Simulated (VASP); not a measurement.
# MgS: deformation potentials

MgS, Fm-3m (no. 225), 2 atoms in the cell. PBEsol, deformation potentials by finite strains; PAW potentials S, Mg (PBE set).

Variation: hydrostatic, xx deformation; Step (strain; for the hydrostatic kind the relative change of volume): 0.01; Strains: hydrostatic, xx.

## Input

INCAR.step1:
```
ALGO     = Normal         # electronic algorithm
EDIFF    = 1E-8           # SCF threshold, eV
EDIFFG   = -0.001         # ionic threshold
EFERMI   = MIDGAP       
ENCUT    = 340            # plane-wave cutoff, eV
GGA      = PS             # functional
IBRION   = 2              # ionic algorithm
ISIF     = 3              # what is computed and relaxed
ISMEAR   = 0              # smearing method
LASPH    = T              # aspherical terms in the spheres
LCHARG   = F              # write CHGCAR
LREAL    = F              # projectors in reciprocal space
LWAVE    = F              # write WAVECAR
NELM     = 100            # most SCF steps
NSW      = 60             # ionic steps
PREC     = Accurate       # precision mode
SIGMA    = 0.01           # smearing width, eV
```

INCAR.step2, as INCAR.step1 but for:
```
- EDIFFG = -0.001
- IBRION = 2
- ISIF = 3
- NSW = 60
+ ISYM = 0
+ NBANDS = 12
```

INCAR.step3, as INCAR.step2 but for:
```
- ISYM = 0
+ ICORELEVEL = 1
```

INCAR.step5, as INCAR.step3 but for:
```
- ICORELEVEL = 1
- NBANDS = 12
+ EDIFFG = -0.001
+ IBRION = 2
+ ISIF = 2
+ NSW = 40
```

KPOINTS.step1:
```
k-points
0
Gamma
  10 10 10
```

KPOINTS.step2:
```
k-points
0
Gamma
  12 12 12
```

KPOINTS.step3:
```
k-points
0
Gamma
  7 7 7
```

KPOINTS_OPT:
```
Gamma, valence top, conduction bottom
5
Reciprocal
 0.0000000000  0.0000000000  0.0000000000 1
 0.0000000000  0.0000000000  0.0000000000 1
 0.5000000000  0.5000000000  0.0000000000 1
 0.0000000000  0.5000000000  0.5000000000 1
 0.5000000000  0.0000000000  0.5000000000 1
```

POSCAR.step1:
```
MgS
1.0
    0.0000000000      2.6016500000      2.6016500000
    2.6016500000      0.0000000000      2.6016500000
    2.6016500000      2.6016500000      0.0000000000
S Mg
1 1
Direct
    0.5000000000      0.5000000000      0.5000000000
    0.0000000000      0.0000000000      0.0000000000
```

POSCAR.step2:
```
S  Mg
 1.0000000000000000
    -0.0000000000000000    2.5890617015706097    2.5890617015706097
     2.5890617015706097    0.0000000000000000    2.5890617015706097
     2.5890617015706097    2.5890617015706097    0.0000000000000000
 S   Mg
   1   1
Direct
  0.5000000000000000  0.5000000000000000  0.5000000000000000
  0.0000000000000000  0.0000000000000000 -0.0000000000000000
```

POSCAR.step3:
```
S  Mg
 1.0000000000000000
    -0.0000000000000000    2.5804458636062741    2.5804458636062741
     2.5804458636062741    0.0000000000000000    2.5804458636062741
     2.5804458636062741    2.5804458636062741    0.0000000000000000
 S   Mg
   1   1
Direct
  0.5000000000000000  0.5000000000000000  0.5000000000000000
  0.0000000000000000  0.0000000000000000 -0.0000000000000000
```

POSCAR.step4:
```
S  Mg
 1.0000000000000000
    -0.0000000000000000    2.5977063069138207    2.5977063069138207
     2.5977063069138207    0.0000000000000000    2.5977063069138207
     2.5977063069138207    2.5977063069138207    0.0000000000000000
 S   Mg
   1   1
Direct
  0.5000000000000000  0.5000000000000000  0.5000000000000000
  0.0000000000000000  0.0000000000000000 -0.0000000000000000
```

POSCAR.step5:
```
S  Mg
 1.0000000000000000
     0.0000000000000000    2.5890617015706097    2.5890617015706097
     2.5631710845549036    0.0000000000000000    2.5890617015706097
     2.5631710845549036    2.5890617015706097    0.0000000000000000
 S   Mg
   1   1
Direct
  0.5000000000000000  0.5000000000000000  0.5000000000000000
  0.0000000000000000  0.0000000000000000  0.0000000000000000
```

POSCAR.step6:
```
S  Mg
   1.00000000000000
     0.0000000000000000    2.5890617015706097    2.5890617015706097
     2.5631710845549036    0.0000000000000000    2.5890617015706097
     2.5631710845549036    2.5890617015706097    0.0000000000000000
  S               Mg
     1     1
Direct
     0.5000000000000000    0.5000000000000000    0.5000000000000000
     0.0000000000000000    0.0000000000000000    0.0000000000000000
```

POSCAR.step7:
```
S  Mg
 1.0000000000000000
     0.0000000000000000    2.5890617015706097    2.5890617015706097
     2.6149523185863157    0.0000000000000000    2.5890617015706097
     2.6149523185863157    2.5890617015706097    0.0000000000000000
 S   Mg
   1   1
Direct
  0.5000000000000000  0.5000000000000000  0.5000000000000000
  0.0000000000000000  0.0000000000000000 -0.0000000000000000
```

POSCAR.step8:
```
S  Mg
   1.00000000000000
     0.0000000000000000    2.5890617015706097    2.5890617015706097
     2.6149523185863157    0.0000000000000000    2.5890617015706097
     2.6149523185863157    2.5890617015706097    0.0000000000000000
  S               Mg
     1     1
Direct
     0.5000000000000000    0.5000000000000000    0.5000000000000000
     0.0000000000000000    0.0000000000000000    0.0000000000000000
```

Commands (each step's output is kept before the next begins):
```
cat potpaw_PBE.64/S/POTCAR potpaw_PBE.64/Mg/POTCAR > POTCAR
cp INCAR.step1 INCAR
cp KPOINTS.step1 KPOINTS
cp POSCAR.step1 POSCAR
mpirun -np 2 vasp_std > vasp.out
cp CONTCAR POSCAR
cp INCAR.step2 INCAR
cp KPOINTS.step2 KPOINTS
cp POSCAR.step2 POSCAR
mpirun -np 2 vasp_std > vasp.out
cp INCAR.step3 INCAR
cp KPOINTS.step3 KPOINTS
cp POSCAR.step3 POSCAR
mpirun -np 2 vasp_std > vasp.out
cp POSCAR.step4 POSCAR
mpirun -np 2 vasp_std > vasp.out
cp INCAR.step5 INCAR
cp POSCAR.step5 POSCAR
mpirun -np 2 vasp_std > vasp.out
cp INCAR.step3 INCAR
cp POSCAR.step6 POSCAR
mpirun -np 2 vasp_std > vasp.out
cp INCAR.step5 INCAR
cp POSCAR.step7 POSCAR
mpirun -np 2 vasp_std > vasp.out
cp INCAR.step3 INCAR
cp POSCAR.step8 POSCAR
mpirun -np 2 vasp_std > vasp.out
```

## Result

- Gap deformation potential per relative change of volume (eV): -2.05
- The same for the direct gap at Gamma per relative change of volume (eV): -7.95
- Gap deformation potential per strain xx, mean over the states that are equal without strain (eV): -2.05
- The same for the direct gap at Gamma per strain xx, mean over the states that are equal without strain (eV): -7.94

Shift of the valence top, mean over its states that are equal at rest, against the deepest core levels (eV):

| k point | per relative change of volume | per strain xx |
|---|---|---|
| 0.000 0.000 0.000 | 2.58 | 2.58 |

Shift of the conduction bottom, mean over its states that are equal at rest, against the deepest core levels (eV):

| k point | per relative change of volume | per strain xx |
|---|---|---|
| 0.500 0.500 0.000 | 0.53 | -1.25 |
| 0.000 0.500 0.500 | 0.53 | 4.12 |
| 0.500 0.000 0.500 | 0.53 | -1.25 |

Limits: Shifts of single edges take the deepest core levels as the reference, which a strain moves a little too.

VASP 6.6.1 took 119 s on 2 cores (Intel Xeon Platinum 8259CL @ 2.50GHz (Skylake/Cascade Lake)), a shared host.
